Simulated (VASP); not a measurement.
Write the native input for VASP 6.6.1 that does the following.

- Task: work function
- Functional: PBE
- Potentials or basis: VASP PAW PBE potentials, release 64 (Si, Ni, H)
- Cutoff: 520 eV
- k mesh: 10 × 10 × 1
- Occupations: methfessel-paxton, width 0.1 eV
- Spin: no spin polarisation
- Dipole correction: yes
- Further INCAR settings: ALGO = Fast; EDIFF = 1e-06

The structure of Si16Ni2H (an interface model) lies in POSCAR:

```
Si16Ni2H                                
1.0
    3.8668983000      0.0000000000      0.0000000000
   -1.9334491000      3.3488322000      0.0000000000
    0.0000000000      0.0000000000     36.9399364200
  Si              Ni              H             
    16     2     1
Direct
     0.0000000000000000    0.0000000000000000    0.2036401613054520
     0.6666669999999968    0.3333330000000032    0.2242443067179613
     0.6666669999999968    0.3333330000000032    0.2882743377088017
     0.3333330000000032    0.6666669999999968    0.3096527092158914
     0.3333330000000032    0.6666669999999968    0.3736960730815018
     1.0000000000000000    0.0000000000000000    0.3949644258143910
     1.0000000000000000    0.0000000000000000    0.4590135974714994
     0.6666669999999968    0.3333330000000032    0.4803115888851693
     0.6666669999999968    0.3333330000000032    0.5443587395190572
     0.3333330000000032    0.6666669999999968    0.5656536982480724
     0.3333330000000032    0.6666669999999968    0.6298186806276941
     1.0000000000000000    0.0000000000000000    0.6507526880842803
     1.0000000000000000    0.0000000000000000    0.7144828931148568
     0.3333330000000032    0.6666669999999968    0.7516305626542763
     0.6666669999999968    0.3333330000000032    0.7980899264257790
     1.0000000000000000    0.0000000000000000    0.8351937812729731
     0.6666669999999968    0.3333330000000032    0.7354627783603451
     0.3333330000000032    0.6666669999999968    0.8156922793216831
     1.0000000000000000    0.0000000000000000    0.1628872421703202
```

The cell was built by a generator and needn't be a form met in nature.

These files were run (other wordings do the same):

INCAR

```
PREC = Accurate
ENCUT = 520
EDIFF = 1E-6
ISMEAR = 1
SIGMA = 0.1
LREAL = False
LASPH = True
NELM = 150
ALGO = Fast
ISIF = 2
LWAVE = False
LCHARG = True
LDIPOL = True
IDIPOL = 3
DIPOL = 0.5 0.5 0.523
GGA = PE
LVHAR = True
LVACPOTAV = True
KPAR = 4
```

KPOINTS

```
regular mesh
0
Gamma
  10 10 1
```

Potentials or basis: VASP PAW PBE potentials, release 64 (Si, Ni, H).

The run is started by

```console
$ cat potpaw_PBE.64/Si/POTCAR potpaw_PBE.64/Ni/POTCAR potpaw_PBE.64/H/POTCAR > POTCAR
$ mpirun -np 4 vasp_std > vasp.out
```

It gave:

The largest force is 0.020 eV/Å. The band gap on the k mesh is none (metal or under the smearing width), the work function of the upper face is 4.76 eV and the work function of the lower face is 4.29 eV.

Wall time 5.5 min on 4 MPI ranks on Intel(R) Xeon(R) Platinum 8488C (Sapphire Rapids), on a shared host, peak memory 0.73 GiB a rank.
